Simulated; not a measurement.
Working through a ranking of structure types by relaxed energy of YPd3 on several prototypes

Program: an electronic-structure code through its Python package.

The cells in order, each with its output:

In [1]:
```python
from dataclasses import dataclass
import warnings

import dft as az
import numpy as np
import spglib
```

In [2]:
```python
@dataclass(frozen=True)
class RunConfig:
    functional: str = "r2SCAN"
    extra_bands: int = 12
    k_spacing: float = 0.39
    occupations: str = "cold"
    width_ev: float = 0.05
```

In [3]:
```python
opts = RunConfig()
```

In [4]:
```python
def reo3(first, second, a):
    return (
        az.Lattice.cubic(a)
        .space_group(221)
        .atom(first, (0, 0, 0))
        .atom(second, (0.5, 0, 0))
    )


def cu3au(A, B, a):
    return (
        az.Lattice.cubic(a)
        .space_group(221)
        .atom(A, (0, 0, 0))
        .atom(B, (0, 0.5, 0.5))
    )
```

In [5]:
```python
def fe3al(a_site, b_site, a):
    return (
        az.Lattice.fcc(a)
        .space_group(225)
        .atom(a_site, (0, 0, 0))
        .atom(b_site, (0.5, 0.5, 0.5))
        .atom(b_site, (0.25, 0.25, 0.25))
        .primitive()
    )


def run_phase(name, crystal, relax=True):
    calc = (
        crystal.calculation()
        .functional(opts.functional)
        .pseudopotentials("nc")
        .scf(extra_bands=opts.extra_bands, lower_state_search="light")
        .kpoints(spacing=opts.k_spacing)
        .occupations(opts.occupations, width=opts.width_ev)
        .stress()
        .band_table()
    )
    if relax:
        calc = calc.relax(force_tolerance=0.03, max_steps=60, cell=True)
    return calc.run(threads=1)

def bulk_modulus(name, outcome, step=0.01):
    # B = -V dP/dV from the pressures of two uniformly scaled cells, atoms held at their fractions
    pressure = []
    for factor in (1 - step, 1.0, 1 + step):
        cell = az.Crystal(lattice=az.Lattice.of(outcome.lattice.cell_ang * factor ** (1 / 3)))
        for site in outcome.report["lattice"]["sites"]:
            cell = cell.atom(site["symbol"], site["position_frac"])
        pressure.append(np.trace(run_phase(name, cell, relax=False).report["stress_gpa"]) / 3)
    slope, bend = (pressure[0] - pressure[2]) / (2 * step), abs(pressure[0] + pressure[2] - 2 * pressure[1])
    # a jump of mesh or basis between the cells shows as a kink: no modulus then
    return float(slope) if bend < 12 * step**2 * abs(slope) + 0.15 and abs(pressure[1]) < 1.5 else float("nan")

def relaxed_twice(name, crystal):
    # the second pass draws mesh and plane waves anew for the relaxed cell
    first = run_phase(name, crystal)
    again = az.Crystal(lattice=az.Lattice.of(first.lattice.cell_ang))
    for site in first.report["lattice"]["sites"]:
        again = again.atom(site["symbol"], site["position_frac"])
    return run_phase(name, again)
```

In [6]:
```python
def pressure_gpa(outcome):
    return float(np.trace(outcome.report["stress_gpa"]) / 3)
```

In [7]:
```python
def space_group(outcome):
    sites = outcome.report["lattice"]["sites"]
    kinds = sorted({site["symbol"] for site in sites})
    cell = (outcome.lattice.cell_ang, [site["position_frac"] for site in sites], [kinds.index(site["symbol"]) for site in sites])
    return spglib.get_spacegroup(cell, symprec=0.01)
```

In [8]:
```python
# starting lattice constants are rough guesses; the relaxation finds the rest
warnings.simplefilter("ignore", az.DeckWarning)
```

In [9]:
```python
phases = {}
phases["ReO3"] = reo3("Y", "Pd", 4.44)
phases["Cu3Au"] = cu3au("Y", "Pd", 4.07)
phases["Fe3Al"] = fe3al("Y", "Pd", 6.46)

done = {}
for name, crystal in phases.items():
    try:
        done[name] = relaxed_twice(name, crystal)
    except az.NonConvergedError as error:
        print(name, "did not converge:", str(error)[:120])
```

In [10]:
```python
energy = {name: o.report["energy_sigma0_ev"] / len(o.lattice.sites) for name, o in done.items()}
lowest = min(energy.values())
rows = [(name, len(o.lattice.sites), 1000 * (energy[name] - lowest), pressure_gpa(o), space_group(o), bulk_modulus(name, o)) for name, o in done.items()]
rows.sort(key=lambda row: row[2])
print("| phase | atoms | dE (meV/atom) | P (GPa) | space group | B (GPa) |")
print("| --- | --- | --- | --- | --- | --- |")
for row in rows:
    print(f"| {row[0]} | {row[1]:d} | {row[2]:.1f} | {row[3]:.2f} | {row[4]} | {row[5]:.0f} |")
```
```text
| phase | atoms | dE (meV/atom) | P (GPa) | space group | B (GPa) |
| --- | --- | --- | --- | --- | --- |
| Cu3Au | 4 | 0.0 | 0.01 | Pm-3m (221) | 139 |
| Fe3Al | 4 | 204.3 | 0.01 | Fm-3m (225) | 128 |
| ReO3 | 4 | 1862.8 | 0.01 | Pm-3m (221) | 25 |
```

The settings weren't tested for convergence. Such functionals run on norm-conserving files made under PBE, which can move pressures by some GPa. For the metals among these phases the mesh is modest: differences between phases can be off by up to 40 meV an atom. Pressure is positive in compression. The cells are built on prototypes, so most aren't the phase found in nature. Rows bear the name of their start, and a relaxation keeps or raises the symmetry. Differences under about 40 meV an atom lie within the error of mesh and functional. Timing: 11 min on 1 thread of Arm Neoverse V2, on a shared host, peak memory 1.6 GiB.

(Lines on the test bed's own set-up are left out of the output.)
